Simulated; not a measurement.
Notes on a calculation: YS in the zincblende structure

Level of theory: DFT, r²SCAN, scalar-relativistic, no spin polarisation; plane waves to 500 eV with PAW datasets, Γ-centred 10×10×10 mesh, 0.05 eV Gaussian smearing; PAW files: the program's generated set soft_2.

This is a trial structure; measured cells of the compound in the Crystallography Open Database are in space group Fm-3m (rock salt).

The first cell:

```xyz
2
Lattice="0.0000 2.9849 2.9849 2.9849 0.0000 2.9849 2.9849 2.9849 0.0000" Properties=species:S:1:pos:R:3 pbc="T T T"
Y     0.0000    0.0000    0.0000
S     1.4925    1.4925    1.4925
```

The first steps of the search for zero pressure:

```tsv
run	level	k-mesh	kind	V (Å³/atom)	P (GPa)	gap on the mesh (eV)
1	PBE, 420 eV	6×6×6	fixed cell	26.59	5.3	metal
2	PBE, 420 eV	6×6×6	fixed cell	27.54	2.6	metal
```

At which volume does r²SCAN reach zero pressure?

28.54 Å³/atom, about 7.3 % over the start.

The steps that followed:

```tsv
run	level	k-mesh	kind	V (Å³/atom)	P (GPa)	E − E(final) (meV/atom)	gap on the mesh (eV)
3	PBE, 420 eV	6×6×6	fixed cell	28.65	-0.1	–	metal
4	r²SCAN	10×10×10	fixed cell	28.65	-0.2	0.1	metal
5	r²SCAN	10×10×10	fixed cell	28.54	0.0	0.0	metal
```

The cell is relaxed to zero pressure at this level.

The final structure (symmetry read at 0.01 Å). It takes space group F-43m (No. 216, cubic). Conventional cell: a = 6.112 Å, b = 6.112 Å, c = 6.112 Å, α = 90.00°, β = 90.00°, γ = 90.00°. Y (site symmetry -43m) is surrounded by 4 S at 2.65 Å. Around S (site symmetry -43m) lie 4 Y at 2.65 Å. (Neighbours are counted to 15 % beyond the shortest distance.)

```csv
atom,site,symmetry,x,y,z
Y,4a,-43m,0.0000,0.0000,0.0000
S,4d,-43m,0.2500,0.2500,0.7500
```

At the final geometry the gap, band path included, is zero (metallic). The equation of state gives B0 = 63 GPa. Against the elements' standard states, run alike and uncorrected, the formation energy is -1.85 eV/atom. 

**What lies behind the numbers.**

With 17 valence electrons in the calculation's cell and no magnetic order, the bands, two electrons each, can't all be full or empty: band theory demands a metal. (Only strong correlation, outside this picture, could make a Mott insulator of it.) A formal count (Y³⁺, S²⁻) leaves 1 electron a formula unit beyond the anions' closed shells. It goes into the bands above the anion p states, which fits the metal found.

Spin polarisation wasn't tried.

Wall times with 2 atoms in the input, where recorded: PBE single point (3 runs), 0.64 to 0.67 s each; r2SCAN single point (8 runs), 4.1 to 28 s each. They ran on 2 threads of Arm Neoverse V2. Launch command: `dft run input.yaml --threads 2 --pin off --max-ram 2662MiB --backend cpu --events-out ev --progress --plain --runs-dir out`. This isn't a like-for-like benchmark. The hosts were shared, so the times are rough. The program was a development build.
